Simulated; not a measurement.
# Bi, beta-Sn type: geometry optimisation

Method: DFT, PBEsol, plane waves (420 eV) with PAW, scalar-relativistic. (PAW data from PBE, frozen cores regenerated.)

k-point mesh 11×11×7, Fermi-Dirac smearing 0.1 eV, no spin polarisation. Cell and atoms relax.

Starting structure:

```yaml
crystal:
  lattice:
    - [-3.1286360644, 3.1286360644, 1.7082352912]
    - [3.1286360644, -3.1286360644, 1.7082352912]
    - [3.1286360644, 3.1286360644, -1.7082352912]
  atoms:
    - { symbol: Bi, position: [0.0, 0.0, 0.0] }
    - { symbol: Bi, position: [0.75, 0.25, 0.5] }
hamiltonian:
  xc: pbesol
  pseudopotentials:
    kind: paw
    paw:
      Bi: "pseudopotentials/Bi.paw"
basis:
  ecutwfc: 420
  fft_grid_basis: typed
kpoints:
  mp_grid: { grid: [11, 11, 7], shift: [0, 0, 0] }
magnetization:
  spin_polarized: false
scf:
  occupations: { method: fermi_dirac, width: 0.1 }
relax:
  max_steps: 60
  f_tol: 0.01
  cell: {}
```

Q: What cell does the relaxation end in?

A: C2/c with a = 3.320 Å, b = 8.868 Å, c = 4.650 Å, β = 109.10°; 32.34 Å³ per atom against 33.44 at the start (-3.3 %).

The cell has left the beta-Sn structure type; it ends in C2/c.

Q: How much energy does the relaxation gain?

A: 9.1 meV per atom.

The k-point mesh keeps fewer symmetry operations than the starting structure has, so the cell can leave it.

The PBEsol relaxation behind this (2 atoms in its input) took 29 s on 2 threads (processor not recorded). The program was a development build.
